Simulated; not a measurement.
**Nb2N: further runs on a relaxed guess**

Computed with an electronic-structure code (DFT PBE, scalar-relativistic, plane waves, PAW, unless a step's input says otherwise).

## (1) The starting structure

It takes space group Pn-3m (No. 224, cubic). Conventional cell: a = 4.614 Å, b = 4.614 Å, c = 4.614 Å, α = 90.00°, β = 90.00°, γ = 90.00°. Around Nb (site symmetry -3m) lie 2 N at 2.00 Å. N (site symmetry -43m) is surrounded by 4 Nb at 2.00 Å.

Coordinates:

```cif
data_structure
_symmetry_space_group_name_H-M 'Pn-3m:1'
_symmetry_Int_Tables_number 224
_cell_length_a 4.6136
_cell_length_b 4.6136
_cell_length_c 4.6136
_cell_angle_alpha 90.000
_cell_angle_beta 90.000
_cell_angle_gamma 90.000
_cell_volume 98.20
loop_
_atom_site_label
_atom_site_type_symbol
_atom_site_symmetry_multiplicity
_atom_site_Wyckoff_symbol
_atom_site_fract_x
_atom_site_fract_y
_atom_site_fract_z
_atom_site_occupancy
Nb1 Nb 4 c 0.75000 0.75000 0.75000 1
N1 N 2 a 0.00000 0.00000 0.00000 1
```

The cell was relaxed beforehand at this level, from an invented guess; it needn't be the stable form of this composition. At a tolerance of 0.05 Å it has space group Pn-3m (No. 224); it has 16.37 Å³/atom, an uncorrected energy of -0.20 eV/atom over the elements.

## (2) Electronic structure at the relaxed geometry

input.yaml reads:

```yaml
crystal:
  lattice:
    - [4.6136329347, 0.0, 0.0]
    - [0.0, 4.6136329347, 0.0]
    - [0.0, 0.0, 4.6136329347]
  atoms:
    - { symbol: Nb, position: [0.75, 0.75, 0.75] }
    - { symbol: Nb, position: [0.25, 0.25, 0.75] }
    - { symbol: Nb, position: [0.25, 0.75, 0.25] }
    - { symbol: Nb, position: [0.75, 0.25, 0.25] }
    - { symbol: "N", position: [0.0, 0.0, 0.0] }
    - { symbol: "N", position: [0.5, 0.5, 0.5] }
basis:
  ecutwfc: 420
kpoints:
  mp_grid: { grid: [8, 8, 8] }
  band_path:
    path:
      - [[0.0, 0.0, 0.0], [0.0, 0.5, 0.0], [0.5, 0.5, 0.0], [0.0, 0.0, 0.0], [0.5, 0.5, 0.5], [0.0, 0.5, 0.0]]
      - [[0.5, 0.5, 0.5], [0.5, 0.5, 0.0]]
    npoints: 14
hamiltonian:
  xc: pbe
scf:
  occupations: { method: gaussian, width: 0.1 }
  n_extra_bands: 15
output:
  forces: true
  stress: true
  eigenvalues: true
  populations: true
  dos: { projected: true, de: 0.02, nscf_kmesh: { grid: [10, 10, 10] } }
  bader: true
  write_density: true
  write_potential: true
  elf: true
  volumetric_format: npy
```

The run is started by

```sh
$ dft run input.yaml --threads 1 --pin off --max-ram 2048MiB --backend cpu --events-out ev --progress --plain --runs-dir out
```

**Question.** How long does this run take on 1 thread of Arm Neoverse V2, shared host, and how much memory does it need?

About 75 s, with a peak of 0.47 GiB.
